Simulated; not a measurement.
The calculation used DFT PBE, scalar-relativistic, plane waves, PAW. All cells share a 420 eV cutoff and Γ-centred k meshes spaced about 0.3 Å⁻¹ or finer (0.25 for metals, 2π included). No spin polarisation.

All energies are static (0 K, no zero-point motion).

Two relaxed structures of BeSn₂S₃:

A.

```
CELL_PARAMETERS angstrom
5.15714 0.00000 0.00000
0.00000 3.59717 0.00000
-0.84598 0.00000 8.58700
ATOMIC_POSITIONS crystal
Be 0.42938 0.50000 0.15521
Sn 0.47980 0.50000 0.57451
Sn 0.96889 0.00000 0.94364
S 0.33358 0.50000 0.91760
S 0.44716 0.00000 0.26677
S 0.84119 0.00000 0.64227
```

B.

```
CELL_PARAMETERS angstrom
6.39051 0.00000 0.00000
-3.19526 5.53435 0.00000
0.00000 0.00000 4.52603
ATOMIC_POSITIONS crystal
Be 0.00000 0.00000 0.96499
Sn 0.33333 0.66667 0.68407
Sn 0.66667 0.33333 0.68407
S 0.31524 0.00000 0.01282
S 0.00000 0.31524 0.01282
S 0.68476 0.68476 0.01282
```

**Question.** Which is lower in energy, and by how much?

**Answer.** B is lower, by 43 meV/atom. A has space group Pm (No. 6), 26.5 Å³/atom and a gap of 0.59 eV on its mesh; B has space group P31m (No. 157), 26.7 Å³/atom and a gap of 1.22 eV. Counting S atoms around Be and Sn (those within 1.25 times the shortest such distance or 1.15 times the sum of covalent radii, 1.27 where that leaves under three; a plus sign parts nearer from farther groups; a slash parts the counts of unlike sites), A has Be 3, Sn 3/2+3 and B has Be 3, Sn 3. Both come from trial cells of a structure search.

Weakly bound directions are ill-defined at this level, which has no dispersion term (Pm, P31m), and this can change margins and order among such cells. Kohn–Sham gaps at this level usually fall short of measured ones. With atoms moved at random, A (by 45 meV/atom) fell into a lower structure and B came back.

Timing: of two of the runs behind this (PBE cell relaxation; inputs of 6 atoms), the shorter needed 34 s of wall time and the longer 55 s, on one thread of Intel Xeon Platinum 8559C (Emerald Rapids). Launch command: `dft run input.yaml --threads 1 --pin off --max-ram 2560MiB --backend cpu --events-out ev --progress --plain --runs-dir out`. The hosts were shared, and the program was a development build.
